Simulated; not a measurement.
Polymorphs of Cd₃HgS₄

The calculation used DFT PBE, scalar-relativistic, plane waves, PAW. Settings: cutoff 420 eV, Γ-centred meshes spaced at most about 0.3 Å⁻¹ (2π included), Gaussian smearing. No spin polarisation.

Formation energies are uncorrected and refer to the elements' standard structures at the same level. The references include crystalline Hg.

Temperature and zero-point effects are left out. Only the structures computed here compete, so a lower one can exist. These runs have no spin–orbit coupling, which can matter for Hg. Kohn–Sham gaps at this level usually fall short of measured ones. The missing spin–orbit coupling can work the other way here. The reference form of S is held partly by dispersion forces, which this level lacks.

Invented guesses were relaxed alike, and ends that match in structure were merged. ΔE counts from the first row. Coordination counts S atoms around Cd and Hg (those within 1.25 times the shortest such distance or 1.15 times the sum of covalent radii, 1.27 where that leaves under three). The ends were matched against large subsets of the Crystallography Open Database and the Materials Project, so a missing match doesn't prove that a structure is unreported.

```tsv
#	reached from	type and space group	atoms	Å³/atom	coordination	ΔE (meV/atom)	gap on mesh (eV)	in databases
1	Cd and Hg ordered on wurtzite sites	P3m1 (No. 156)	8	26.2	Cd 4, Hg 4	0	0.53	no match
2	Cd and Hg ordered on zinc blende sites	P-4m2 (No. 115)	8	26.2	Cd 4, Hg 4	0	0.59	no match
3	Cd and Hg ordered on zinc blende sites	P-43m (No. 215)	8	26.2	Cd 4, Hg 4	1	0.62	no match
4	Cd and Hg ordered on zinc blende sites	I-42m (No. 121)	8	26.2	Cd 4, Hg 4	1	0.63	no match
```

The first two are tied within the noise. The first: Space group P3m1 (No. 156), trigonal, a = 4.208 Å, c = 13.694 Å. Around Cd on its first site lie 4 S at 2.57 Å; Cd on its second site has 4 S at 2.57 Å; Cd on its third site is surrounded by 4 S at 2.57–2.58 Å; around Hg lie 4 S at 2.58–2.59 Å; S on its first site is surrounded by 3 Cd at 2.57 Å and 1 Hg at 2.59 Å; 3 more sites not described. Its energy over the elements is −0.531 eV/atom. It lies below the elements, which doesn't yet make it stable against other compounds or structures. An observed structure of this formula, if there is one, may be missing.

```cif
data_structure
_symmetry_space_group_name_H-M 'P3m1'
_symmetry_Int_Tables_number 156
_cell_length_a 4.2079
_cell_length_b 4.2079
_cell_length_c 13.6939
_cell_angle_alpha 90.000
_cell_angle_beta 90.000
_cell_angle_gamma 120.000
_cell_volume 209.98
loop_
_atom_site_label
_atom_site_type_symbol
_atom_site_symmetry_multiplicity
_atom_site_Wyckoff_symbol
_atom_site_fract_x
_atom_site_fract_y
_atom_site_fract_z
_atom_site_occupancy
Cd1 Cd 1 b 0.33333 0.66667 0.50191 1
Cd2 Cd 1 c 0.66667 0.33333 0.25296 1
Cd3 Cd 1 c 0.66667 0.33333 0.75046 1
Hg1 Hg 1 b 0.33333 0.66667 0.00298 1
S1 S 1 b 0.33333 0.66667 0.19242 1
S2 S 1 b 0.33333 0.66667 0.68975 1
S3 S 1 c 0.66667 0.33333 0.44095 1
S4 S 1 c 0.66667 0.33333 0.93856 1
```

The second: Space group P-4m2 (No. 115), tetragonal, a = 4.206 Å, c = 11.863 Å. Around Cd on a site of symmetry -4m2 lie 4 S at 2.57 Å; Cd on a site of symmetry 2mm is surrounded by 4 S at 2.57 Å; Hg is surrounded by 4 S at 2.59 Å; S on its first site is surrounded by 2 Cd at 2.57 Å and 2 Hg at 2.59 Å; 1 more site not described. Counting S atoms around Cd and Hg, the first and the second both have Cd 4, Hg 4. Shaken at random and relaxed again, row 2 came back. Shaken at random and relaxed again, row 3 came back. Cells without such a test can be saddle points.

```cif
data_structure
_symmetry_space_group_name_H-M 'P-4m2'
_symmetry_Int_Tables_number 115
_cell_length_a 4.2060
_cell_length_b 4.2060
_cell_length_c 11.8628
_cell_angle_alpha 90.000
_cell_angle_beta 90.000
_cell_angle_gamma 90.000
_cell_volume 209.85
loop_
_atom_site_label
_atom_site_type_symbol
_atom_site_symmetry_multiplicity
_atom_site_Wyckoff_symbol
_atom_site_fract_x
_atom_site_fract_y
_atom_site_fract_z
_atom_site_occupancy
Cd1 Cd 1 a 0.00000 0.00000 0.00000 1
Cd2 Cd 2 f 0.50000 0.50000 0.24854 1
Hg1 Hg 1 d 0.00000 0.00000 0.50000 1
S1 S 2 g 0.50000 0.00000 0.37243 1
S2 S 2 g 0.50000 0.00000 0.87574 1
```
